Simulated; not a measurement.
## Is this TiRu₃O₈ structure stable?

The structure comes from a generated guess, relaxed at this level; another structure or a mixture of phases may lie lower.

Theory: DFT PBE, scalar-relativistic, plane waves, PAW. Plane waves to 420 eV, a 10×10×4 mesh through Γ for the 12-atom cell and 0.10 eV Gaussian smearing; no spin polarisation.

```
Ti Ru O
1.0
     3.81958    0.00000    0.00000
     0.00000    3.81958    0.00000
     0.00000    0.00000    9.98373
Ti Ru O
1 3 8
Direct
  0.00000 0.00000 0.00000
  0.50000 0.50000 0.50000
  0.00000 0.50000 0.25041
  0.50000 0.00000 0.74959
  0.00000 0.00000 0.20192
  0.50000 0.50000 0.70008
  0.00000 0.50000 0.45072
  0.50000 0.00000 0.95522
  0.00000 0.50000 0.04478
  0.50000 0.00000 0.54928
  0.00000 0.00000 0.79808
  0.50000 0.50000 0.29992
```

The zero of energy is the elements' standard structures at the same level (O₂ as a molecule); no fitted shifts are applied.

Problem. These tests were run: energy against the elements; random kick, then relaxation without symmetry; phonons on a 2×2×1 q mesh; elastic tensor. What do they show?

Solution.

```csv
test,result
energy against the elements,−1.36 eV/atom
"random kick, then relaxation without symmetry",returns
phonons on a 2×2×1 q mesh,"no imaginary mode on the mesh, but the interpolation dips to 24i cm⁻¹ between its points"
elastic tensor,least eigenvalue 39 GPa
```

It fails none of these tests outright. Whether a mixture of other phases lies lower isn't tested here. Undecided within the accuracy: phonons on a 2×2×1 q mesh.

The kick test ran on a coarse mesh. The run for the phonons used a 10×10×4 k mesh and Fermi–Dirac smearing of 0.15 eV. The run for the elastic tensor used a 10×10×4 k mesh and Fermi–Dirac smearing of 0.15 eV.

Wall-clock times, where recorded: PBE single point (12 atoms), 26 s; PBE cell relaxation (2 runs, 12 atoms), 46 s to 1.9 min each; PBE elastic-constant run (12 atoms), 23 min; PBE phonon run, 34 min. They ran on 4 threads of Intel Xeon Platinum 8375C (Ice Lake). Launch command: `dft run input.yaml --threads 4 --pin off --max-ram 8192MiB --backend cpu --events-out ev --progress --plain --runs-dir out`. The times give a sense of scale, and aren't a controlled comparison. The hosts were shared with other jobs. The program was a development build.
